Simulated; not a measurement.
# H started on an As site in zincblende AlAs, 64 atoms, charge 0

All numbers come from an electronic-structure code (PAW, plane waves, no spin–orbit coupling) at the single k point (¼, ¼, ¼) without its symmetry partners. The atoms were relaxed with PBEsol in a fixed cell; other functionals are single points on those atoms unless said otherwise. The valence top and gap of the host come from its small cell on a dense mesh, with the band extrema sought between the mesh points, lined up by the mean potential, PBEsol gap 1.34 eV, HSE06 gap 2.09 eV.

Cell: a = 11.348 Å, b = 11.348 Å, c = 11.348 Å, α = 90.00°, β = 90.00°, γ = 90.00°.

Nearest atoms after relaxation, from the placed atom (for vacancies from the middle of the vacant sites): Al at 1.62 Å, Al at 2.70 Å, Al at 2.72 Å, Al at 2.75 Å, As at 3.29 Å, As at 3.30 Å, As at 3.33 Å.

Chemical potentials μ are those of reference phases of the elements at zero temperature by the same functional (the usual solids, diamond for C, grey Sn, and the molecules H2, N2, O2, F2, Cl2, Br2 and S8).

```tsv
functional	E(defect) − E(host) − Σ nμ + q·E_VBM (eV)	monopole (eV)	alignment (eV)	formation energy at E_F = VBM (eV)	moment (μB)	wall time, shared host
PBEsol	3.24	0.00	0.00	3.24	0 (no spin)	7.5 s on NVIDIA GB200 (relaxation)
HSE06	3.88	0.00	0.00	3.88	0 (no spin)	24 s on NVIDIA GB200
```

HSE06 one-electron levels near the gap (the ten most localised at most), from the host's valence top:

```
level (eV)  spin  filling  atoms sharing it  element of the atom with most weight
     -0.26  both     2.00              45.5                                spread
     -0.26  both     2.00              45.6                                spread
     -0.12  both     2.00              14.0                                    Al
      2.13  both     0.00              11.7                                    Al
      2.17  both     0.00              11.9                                    Al
```

All elements are taken at their own reference at once; growth conditions shift these energies, within the limits that competing phases set.

One k point and a cell of this size can leave errors of several tenths of an eV in such numbers.
